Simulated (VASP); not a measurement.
The system is CoS.

```
CELL_PARAMETERS angstrom
3.10980 0.00000 0.00000
0.00000 3.10980 0.00000
0.00000 0.00000 3.10980
ATOMIC_POSITIONS crystal
Co 0.00000 0.00000 0.00000
S 0.50000 0.50000 0.50000
```

Measurements of this composition are mostly on another form, of space group No. 194.

Base run:

```yaml
Program: VASP 6.6.1
Functional: LDA
Potentials_or_basis: VASP PAW LDA potentials, release 64 (Co, S)
Cutoff: 520 eV
k_mesh: 6 × 6 × 6
Occupations: gaussian, width 0.05 eV
Spin: collinear spin, ferromagnetic start
Starting_moments: "[2.0, 0.0] μB"
Hubbard_terms: Co d U = 5 eV
```

Its results: band gap on the k mesh none (metal or under the smearing width); pressure -8.7 GPa; net moment 2.81 μB per cell; site moments Co +2.54; S +0.16 μB.

**Question.** The run is repeated on the same cell with these changes: hubbard terms from Co d U = 5 eV to Co d U = 6 eV. What comes out?

**Answer.** Band gap on the k mesh none (metal or under the smearing width); pressure -6.5 GPa; net moment 2.97 μB per cell; site moments Co +2.65; S +0.20 μB.

Caveats: a cell with one magnetic atom can't hold antiferromagnetic order, which such compounds often take.

Not every run made on this cell is shown here.

Of two timed runs behind this (LDA+U single point; inputs of 2 atoms), the shorter took 9.9 s of wall time and the longer 15 s, on one MPI rank of Intel Xeon 6975P-C (Granite Rapids). Launch command: `mpirun -np 1 vasp_std > vasp.out`. The hosts were shared with other jobs.
